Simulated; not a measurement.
A plane-wave DFT run (scalar-relativistic PAW potentials unless the input names others): input and command.

```yaml
crystal:
  lattice:
    - [3.5216153321, 0.0, 0.0]
    - [-1.7608076661, 3.0498083399, 0.0]
    - [0.0, 0.0, 34.0]
  atoms:
    - { symbol: Zr, position: [0.3333333333, 0.6666666667, 0.5400924875] }
    - { symbol: Zr, position: [0.6666666667, 0.3333333333, 0.4599075125] }
    - { symbol: C, position: [0.0, 0.0, 0.5] }
    - { symbol: O, position: [0.6666666667, 0.3333333333, 0.5640881165] }
    - { symbol: O, position: [0.3333333333, 0.6666666667, 0.4359118835] }
  periodic: [true, true, false]
basis:
  ecutwfc: 420
kpoints:
  mp_grid: { grid: [0, 9, 1] }
hamiltonian:
  xc: pbe
  dispersion: d3bj
scf:
  occupations: { method: gaussian, width: 0.02 }
  max_iter: 50
output:
  forces: true
  eigenvalues: true
  stress: true
```

```bash
dft run input.yaml --threads 1 --pin off --max-ram 3072MiB --backend cpu --events-out ev --progress --plain --runs-dir out
```

Question: What will the program do with this input?

Answer: The program refuses it, because of a mesh with a zero (kpoints.mp_grid.grid: [9, 9, 1] → [0, 9, 1]). With the sound run's settings it is accepted.

Abridged log:
```
Error: invalid value for `kpoints.mp_grid.grid`: each dimension must be in 1..=255
```